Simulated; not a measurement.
An input (plane waves, PAW) for CdI2-type HgF₂ that has something wrong with it:

```yaml
crystal:
  lattice:
    - [3.628340802312, 2.886759421984e-11, 0.0]
    - [-1.814170401181, 3.142235308375, 0.0]
    - [0.0, 0.0, 4.3191138331]
  atoms:
    - { symbol: Hg, position: [0.0, 0.0, 0.0] }
    - { symbol: F, position: [0.3333333333333, 0.6666666666667, 0.2280866488] }
    - { symbol: F, position: [0.6666666666667, 0.3333333333333, 0.7719133512] }
basis:
  ecutwfc: 420
  ecutrho_ratio: 4
kpoints:
  mp_grid: { grid: [10, 10, 6], kspacing: 0.3 }
hamiltonian:
  xc: pbesol
scf:
  occupations: { method: gaussian, width: 0.05 }
  max_iter: 50
output:
  forces: true
  stress: true
```

Launched as:
```sh
dft run input.yaml --threads 4 --pin off --max-ram 4096MiB --backend cpu --events-out ev --progress --plain --runs-dir out
```

Task: What is wrong with it?

Result: Both a mesh and a spacing. Against the sound input: kpoints.mp_grid.kspacing: 0.3 (the cap on iterations is only a precaution).

What the program printed:

```
Error: invalid value for `kpoints.mp_grid.kspacing`: mutually exclusive with `grid` — set one or the other
```

The input was refused before any iteration. It took about 0.22 core-seconds on a shared host. The run before the change (PBEsol, 420 eV, 10×10×6 mesh) gave:

```tsv
run	P (GPa)	gap on the mesh (eV)	cell moment (μB)	largest force component (eV/Å)
sound	0.0	1.12	–	0.000
```

This is a trial structure; measured cells of the compound in the Crystallography Open Database are in space group Fm-3m.

Of that run: Kohn–Sham gaps of semilocal functionals lie under measured ones, often by a third or more.
